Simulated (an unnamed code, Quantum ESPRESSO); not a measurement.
# Ni(111), 4 layers, one monolayer of N on fcc sites against a metal electrode, part 2 of 7

How does the Fermi level of Ni(111), 4 layers, one monolayer of N on fcc sites move as charge is added against a counter-electrode?

Quantum ESPRESSO 7.5; plane-wave DFT, PBE, GBRV ultrasoft pseudopotentials; geometry by the unnamed code with PAW datasets.

So far. Step 2 (Relaxation with the unnamed code): The relaxation lowers the energy by 70 meV an atom. Held were the atoms numbered 1 and 2; the forces quoted are those on the free ones.

### 3. SCF with pw.x: charge -0.0161 e

ESM with bc3 puts vacuum below and a metal electrode at the cell's upper end, z = c/2, which holds the counter charge and sets the zero of potential. tot_charge counts missing electrons, so a negative value adds electrons. The energies and forces that the log prints for charged cells are not used here.

Level of this step: plane-wave DFT, PBE, GBRV ultrasoft pseudopotentials (Quantum ESPRESSO 7.5).

q0.in reads:

```
&control
  prefix = 'q0'
  outdir = './out'
  pseudo_dir = './pseudo'
  calculation = 'scf'
  tprnfor = .true.
/
&system
  ibrav = 0
  nat = 5
  ntyp = 2
  ecutwfc = 40
  ecutrho = 200
  occupations = 'smearing'
  smearing = 'mv'
  degauss = 0.02
  assume_isolated = 'esm'
  esm_bc = 'bc3'
  tot_charge = -0.0161
  nspin = 2
  starting_magnetization(1) = 0.12
/
&electrons
  conv_thr = 1e-08
  mixing_beta = 0.4
  electron_maxstep = 120
  mixing_mode = 'local-TF'
/
ATOMIC_SPECIES
  Ni  58.6934  ni_pbe_v1.4.uspp.F.UPF
  N   14.0070  n_pbe_v1.2.uspp.F.UPF
CELL_PARAMETERS angstrom
  2.48901586975992 0.00000000000000 0.00000000000000
  1.24450793487996 2.15555097363471 0.00000000000000
  0.00000000000000 0.00000000000000 24.09681884260000
ATOMIC_POSITIONS crystal
  Ni  -0.000000000000 -0.000000000000 -0.054347409193
  Ni  0.333333333333 0.333333333333 0.029990401607
  Ni  0.666666666667 0.666666666667 0.114009352321
  Ni  -0.000000000000 -0.000000000000 0.202958749401
  N   0.333333333333 0.333333333333 0.248638615455
K_POINTS automatic
  12 12 1 0 0 0
```

Command:

```console
$ OMP_NUM_THREADS=1 mpirun -n 4 pw.x -nk 4 -in q0.in > q0.out
```

What it wrote:

```text
Program PWSCF v.7.5 starts
[citation notice left out]

     Parallel version (MPI & OpenMP), running on       4 processor cores
     Number of MPI processes:                 4
     Threads/MPI process:                     1

     MPI processes distributed on     1 nodes
[...]
Current dimensions of program PWSCF are:
     Max number of different atomic species (ntypx) = 10
     Max number of k-points (npk) =  40000
     Max angular momentum in pseudopotentials (lmaxx) =  4
     Message from routine setup:
     using ibrav=0 with symmetry is DISCOURAGED, use correct ibrav instead

     K-points division:     npool     =       4
     Subspace diagonalization in iterative solution of the eigenvalue problem:
     a serial algorithm will be used

     G-vector sticks info
     --------------------
     sticks:   dense  smooth     PW     G-vecs:    dense   smooth      PW
     Sum         313     253     85                41797    29967    5951

     Using Slab Decomposition

     bravais-lattice index     =            0
     lattice parameter (alat)  =       4.7036  a.u.
     unit-cell volume          =     872.4535 (a.u.)^3
     number of atoms/cell      =            5
     number of atomic types    =            2
     number of electrons       =        77.02
     number of Kohn-Sham states=           46
     kinetic-energy cutoff     =      40.0000  Ry
     charge density cutoff     =     200.0000  Ry
     scf convergence threshold =      1.0E-08
     mixing beta               =       0.4000
     number of iterations used =            8  local-TF  mixing
     Exchange-correlation= SLA  PW   PBE  PBE
                           (   1   4   3   4   0   0   0)

     Effective Screening Medium Method
     =================================
     Boundary Conditions: Vacuum-Slab-Metal
     total charge in unit cell        =  -0.0161
     grid points for fit at edges     =        4

[...]
PseudoPot. # 1 for Ni read from file:
     ./pseudo/ni_pbe_v1.4.uspp.F.UPF
     Pseudo is Ultrasoft + core correction, Zval = 18.0
     Generated by new atomic code, or converted to UPF format
     Using radial grid of  865 points,  6 beta functions with:
                l(1) =   0
                l(2) =   0
                l(3) =   1
                l(4) =   1
                l(5) =   2
                l(6) =   2
     Q(r) pseudized with 10 coefficients,  rinner =    0.980   0.980   0.980
                                                       0.980   0.980

     PseudoPot. # 2 for N  read from file:
     ./pseudo/n_pbe_v1.2.uspp.F.UPF
     Pseudo is Ultrasoft + core correction, Zval =  5.0
     Generated by new atomic code, or converted to UPF format
     Using radial grid of  729 points,  4 beta functions with:
                l(1) =   0
                l(2) =   0
[...]

     Check: negative core charge=   -0.000013
     Generating pointlists ...
     new r_m :   0.3000 (alat units)  1.4110 (a.u.) for type    1
     new r_m :   0.3000 (alat units)  1.4110 (a.u.) for type    2

     Initial potential from superposition of free atoms

     starting charge      69.0000, renormalised to      77.0161

     negative rho (up, down):  1.038E-03 8.092E-04
     Starting wfcs are   56 randomized atomic wfcs

     Self-consistent Calculation

     iteration #  1     ecut=    40.00 Ry     beta= 0.40
     Davidson diagonalization with overlap
     c_bands:  2 eigenvalues not converged
     c_bands:  2 eigenvalues not converged
     c_bands:  1 eigenvalues not converged
     c_bands:  3 eigenvalues not converged
     c_bands:  1 eigenvalues not converged
     c_bands:  3 eigenvalues not converged
     c_bands:  4 eigenvalues not converged
     c_bands:  2 eigenvalues not converged
     ethr =  1.00E-02,  avg # of iterations = 38.5

     negative rho (up, down):  5.084E-01 5.423E-01

     total energy              =    -853.44452445 Ry
     estimated scf accuracy    <    3708.79773079 Ry

     total magnetization       =     2.09 Bohr mag/cell
     absolute magnetization    =     2.19 Bohr mag/cell

     iteration #  2     ecut=    40.00 Ry     beta= 0.40
[...]
c_bands:  2 eigenvalues not converged
     c_bands:  4 eigenvalues not converged
     c_bands:  1 eigenvalues not converged
     c_bands:  5 eigenvalues not converged
     c_bands:  2 eigenvalues not converged
[...]
negative rho (up, down):  4.966E-01 5.442E-01

[...]
total energy              =    -901.93785305 Ry
     estimated scf accuracy    <   11933.01094643 Ry

     total magnetization       =     1.69 Bohr mag/cell
     absolute magnetization    =     1.78 Bohr mag/cell

[...]
iteration #119     ecut=    40.00 Ry     beta= 0.40
[...]
negative rho (up, down):  5.719E-04 5.057E-04

[...]
total energy              =   -1393.05410573 Ry
     estimated scf accuracy    <       0.00001179 Ry

     total magnetization       =    -1.81 Bohr mag/cell
     absolute magnetization    =     2.30 Bohr mag/cell

     iteration #120     ecut=    40.00 Ry     beta= 0.40
[...]
negative rho (up, down):  5.920E-04 5.199E-04

[...]
total energy              =   -1393.05401744 Ry
     estimated scf accuracy    <       0.00001241 Ry

     total magnetization       =    -1.81 Bohr mag/cell
     absolute magnetization    =     2.30 Bohr mag/cell

     End of self-consistent calculation

     convergence NOT achieved after 120 iterations: stopping

[...]
=------------------------------------------------------------------------------=
   JOB DONE.
=------------------------------------------------------------------------------=
[...]
```

Hardware: 4 MPI ranks of Arm Neoverse V2, shared host.

The run ended without convergence. The estimated SCF accuracy went from 3.71e+03 Ry in the first cycle kept to 6.26e-06 Ry at best and 1.24e-05 Ry in the last.

More iterations help only where the error still falls; otherwise the mixing, the start or the set-up has to change.

### 4. SCF with pw.x: charge -0.008 e

The charge is stepped; where the run before has converged, its density is the start.

q1.in, as its differences from the input of step 3:

```diff
@@ -1,3 +1,3 @@
 &control
-  prefix = 'q0'
+  prefix = 'q1'
   outdir = './out'
@@ -18,3 +18,3 @@
   esm_bc = 'bc3'
-  tot_charge = -0.0161
+  tot_charge = -0.008
   nspin = 2
```

Command:

```console
$ OMP_NUM_THREADS=1 mpirun -n 4 pw.x -nk 4 -in q1.in > q1.out
```

What it wrote:

```text
[banner, memory and clock lines left out]
Program PWSCF v.7.5 starts
[...]
Message from routine setup:
[...]
number of electrons       =        77.01
     number of Kohn-Sham states=           46
     kinetic-energy cutoff     =      40.0000  Ry
     charge density cutoff     =     200.0000  Ry
[...]
number of k points=    19  Marzari-Vanderbilt smearing, width (Ry)=  0.0200
[...]
Dense  grid:    41797 G-vectors     FFT dimensions: (  24,  24, 216)
[...]
negative rho (up, down):  1.038E-03 8.092E-04
     Starting wfcs are   56 randomized atomic wfcs
[...]
negative rho (up, down):  5.292E-01 5.493E-01
[...]
estimated scf accuracy    <    3959.47254505 Ry
     total magnetization       =     3.10 Bohr mag/cell
     absolute magnetization    =     3.28 Bohr mag/cell
[...]
negative rho (up, down):  5.232E-01 5.408E-01
[...]
estimated scf accuracy    <   12164.40036536 Ry
     total magnetization       =     0.25 Bohr mag/cell
     absolute magnetization    =     0.83 Bohr mag/cell
[...]
negative rho (up, down):  5.249E-01 5.315E-01
[...]
estimated scf accuracy    <     921.92486836 Ry
     total magnetization       =     0.78 Bohr mag/cell
     absolute magnetization    =     1.02 Bohr mag/cell
[...]
negative rho (up, down):  5.532E-01 5.367E-01
[...]
estimated scf accuracy    <    1969.06396777 Ry
     total magnetization       =     0.71 Bohr mag/cell
     absolute magnetization    =     0.85 Bohr mag/cell
[...]
negative rho (up, down):  5.482E-01 5.227E-01
[...]
estimated scf accuracy    <   10533.37506792 Ry
     total magnetization       =     1.03 Bohr mag/cell
     absolute magnetization    =     2.04 Bohr mag/cell
[...]
negative rho (up, down):  5.944E-01 6.488E-01
[...]
estimated scf accuracy    <    9815.93708424 Ry
     total magnetization       =     1.56 Bohr mag/cell
     absolute magnetization    =     2.34 Bohr mag/cell
[...]
negative rho (up, down):  4.309E+00 2.860E+00
[...]
estimated scf accuracy    <    8383.11752679 Ry
     total magnetization       =     0.07 Bohr mag/cell
     absolute magnetization    =     0.60 Bohr mag/cell
[...]
negative rho (up, down):  4.671E+00 2.811E+00
[...]
estimated scf accuracy    <    9244.54263888 Ry
     total magnetization       =    -4.06 Bohr mag/cell
     absolute magnetization    =     4.89 Bohr mag/cell
[...]
negative rho (up, down):  1.539E+00 1.737E+00
[...]
estimated scf accuracy    <    6728.33894691 Ry
     total magnetization       =    -0.15 Bohr mag/cell
     absolute magnetization    =     2.20 Bohr mag/cell
[...]
negative rho (up, down):  6.613E-01 8.225E-01
[...]
estimated scf accuracy    <     715.57383794 Ry
     total magnetization       =    -0.98 Bohr mag/cell
     absolute magnetization    =     1.89 Bohr mag/cell
[...]
negative rho (up, down):  5.922E-01 7.591E-01
[...]
estimated scf accuracy    <    1314.49171943 Ry
     total magnetization       =    -0.27 Bohr mag/cell
     absolute magnetization    =     1.30 Bohr mag/cell
[...]
negative rho (up, down):  9.272E-01 8.522E-01
[...]
estimated scf accuracy    <     436.89728600 Ry
     total magnetization       =     0.16 Bohr mag/cell
     absolute magnetization    =     0.63 Bohr mag/cell
[...]
negative rho (up, down):  4.118E-04 4.970E-04
[...]
estimated scf accuracy    <       0.00003061 Ry
     total magnetization       =     1.81 Bohr mag/cell
     absolute magnetization    =     2.31 Bohr mag/cell
[...]
negative rho (up, down):  4.525E-04 5.377E-04
[...]
estimated scf accuracy    <       0.00000175 Ry
     total magnetization       =     1.80 Bohr mag/cell
     absolute magnetization    =     2.31 Bohr mag/cell
[...]
negative rho (up, down):  4.527E-04 5.384E-04
[...]
estimated scf accuracy    <       0.00000211 Ry
     total magnetization       =     1.80 Bohr mag/cell
     absolute magnetization    =     2.31 Bohr mag/cell
[...]
negative rho (up, down):  4.420E-04 5.302E-04
[...]
estimated scf accuracy    <       0.00000054 Ry
     total magnetization       =     1.80 Bohr mag/cell
     absolute magnetization    =     2.31 Bohr mag/cell
[...]
negative rho (up, down):  4.383E-04 5.264E-04
[...]
estimated scf accuracy    <       0.00000017 Ry
     total magnetization       =     1.80 Bohr mag/cell
     absolute magnetization    =     2.31 Bohr mag/cell
[...]
negative rho (up, down):  4.350E-04 5.224E-04
[...]
estimated scf accuracy    <       0.00000022 Ry
     total magnetization       =     1.80 Bohr mag/cell
     absolute magnetization    =     2.31 Bohr mag/cell
[...]
negative rho (up, down):  4.265E-04 5.143E-04
[...]
estimated scf accuracy    <       0.00000007 Ry
     total magnetization       =     1.80 Bohr mag/cell
     absolute magnetization    =     2.31 Bohr mag/cell
[...]
negative rho (up, down):  4.232E-04 5.110E-04
[...]
estimated scf accuracy    <       0.00000014 Ry
     total magnetization       =     1.80 Bohr mag/cell
     absolute magnetization    =     2.31 Bohr mag/cell
[...]
negative rho (up, down):  4.199E-04 5.079E-04
[...]
estimated scf accuracy    <       0.00000003 Ry
     total magnetization       =     1.80 Bohr mag/cell
     absolute magnetization    =     2.31 Bohr mag/cell
[...]
negative rho (up, down):  4.161E-04 5.040E-04
[...]
the Fermi energy is    -6.0849 ev
!    total energy              =   -1393.05121099 Ry
     estimated scf accuracy    <          7.8E-09 Ry
     smearing contrib. (-TS)   =       0.00026128 Ry
     internal energy E=F+TS    =   -1393.05147227 Ry
[...]
one-electron contribution = -126872.78108746 Ry
     hartree contribution      =   63419.55401205 Ry
     xc contribution           =    -147.40844480 Ry
     ewald contribution        =   62207.58404794 Ry
     total magnetization       =     1.80 Bohr mag/cell
     absolute magnetization    =     2.31 Bohr mag/cell
     convergence has been achieved in 115 iterations
     negative rho (up, down):  4.161E-04 5.040E-04
[...]
Total force =     0.012038     Total SCF correction =     0.000494
[...]
```

Read from the output:

| Item | Value |
| --- | --- |
| Fermi energy | -6.085 eV |
| magnetization | 1.8 μB |
| absolute magnetization | 2.31 μB |
| site moments | 0.7285, 0.7069, 0.5382, -0.0194, -0.0418 μB |
| vacuum line at the lower end of the cell, over the Fermi level | 5.066 eV |
| slope of the potential above | -0.2688 eV/Å |
| vacuum line at the upper end of the cell, over the Fermi level | 6.086 eV |

[end of part 2 of 7]

[Logs are printed without paths, hosts, clocks, repeated set-up lines and the standing remarks that a program may print on its own settings, such as how far it seeks lower states.]

[Hosts, paths, dates, database ids (printed as entryN), source tags and the programs' standing remarks are cut or masked in the printed files.]

[Maps of the electrostatic potential energy from the unnamed code leave out the sawtooth potential of an applied field or a dipole correction, so their vacuum need not be flat; planar profiles and work functions include it.]
